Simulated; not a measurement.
## Notes on SnCl2

```
Sn Cl
1.0
     1.92554    3.33513    0.00000
    -1.92554    3.33513    0.00000
     0.00000    0.00000    6.23661
Sn Cl
1 2
Direct
  0.00000 0.00000 0.00000
  0.33330 0.33340 0.25000
  0.66670 0.66660 0.75000
```

The numbers come from plane-wave PAW DFT: PBE, no spin polarisation, 420 eV, 8×8×4 Γ-centred k points, fermi-dirac occupations (width 0.1 eV). Nothing was relaxed.

**Forces.** The largest is on Cl2 (and as large on other atoms): 1.08 eV/Å, components (0.00, 0.00, 1.08). It makes 125° with the line to a nearest neighbour, Sn1 at 2.72 Å.
**Charges.** Bader charges in e: Sn +1.27, Cl -0.63. In the mean Sn gives up most and Cl takes most.
**Stress.** The pressure is 9.8 GPa (compression positive), so with the atoms held at these fractions the cell would first expand; the forces are large, so a full relaxation may end otherwise. The principal stresses 7.8, 10.9, 10.9 GPa differ, so its shape would change too.
**Band edges.** Within 0.7 eV of the edges, the states project mainly on Cl p (60 %) and Sn s (38 %) below the gap and on Sn p (75 %) above it.
**Contacts.** Sn–Cl at 2.72 Å: least valence density 0.30 e/Å³ and ELF 0.26 there. Both are smooth PAW fields, read partly inside the augmentation spheres.
**Formation energy.** -0.85 eV an atom against the elements' usual phases (free molecules for gases, crystals otherwise, with no correction for O₂ or N₂), so it is bound against them; other compounds may still compete. Relaxing would lower it.
**Electronic structure.** The gap is 2.19 eV, indirect (the least direct gap found is 2.41 eV).

Origin: a known structure type with other elements, at an estimated volume, so it need not be a known compound. Caveats: no spin-orbit coupling, which can shift this gap by tenths of an eV.

Cost: the run behind this (3 atoms in its input) took 18 s on one thread (processor not recorded). The program was a development build.
